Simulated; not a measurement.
Method: DFT PBE, scalar-relativistic, plane waves, PAW. All cells share a 420 eV cutoff and Γ-centred k meshes spaced at most about 0.3 Å⁻¹ (2π included). No spin polarisation.

These are static total energies at zero pressure.

Two relaxed structures of CaO:

A.

Space group F-43m (No. 216). a = 5.243 Å, b = 5.243 Å, c = 5.243 Å, α = 90.00°, β = 90.00°, γ = 90.00°
```tsv
atom	site	symmetry	x	y	z
Ca	4a	-43m	0.0000	0.0000	0.0000
O	4c	-43m	0.2500	0.2500	0.2500
```

B.

Space group Fm-3m (No. 225). a = 4.831 Å, b = 4.831 Å, c = 4.831 Å, α = 90.00°, β = 90.00°, γ = 90.00°
```tsv
atom	site	symmetry	x	y	z
Ca	4a	m-3m	0.0000	0.0000	0.0000
O	4b	m-3m	0.5000	0.0000	0.0000
```

Problem. Which form is favoured at zero pressure, and by what margin per atom?

Solution. B is lower, by 180 meV/atom. A has the zinc blende type, space group F-43m (No. 216), 18.0 Å³/atom and a gap of 3.27 eV on its mesh; B has the rock salt type, space group Fm-3m (No. 225), 14.1 Å³/atom and a gap of 3.66 eV. Counting O atoms around Ca (those within 1.25 times the shortest such distance or 1.15 times the sum of covalent radii), A has Ca 4 and B has Ca 6. The denser one is the lower, and pressure would at first widen the difference. Origin: A, invented; B, reached from a measured cell (COD), among other starts. Shaken at random and relaxed again, B came back. Checks on B: no imaginary mode on a 4×4×4 q mesh.

Kohn–Sham gaps at this level usually fall short of measured ones. Cells without such a test can be saddle points.
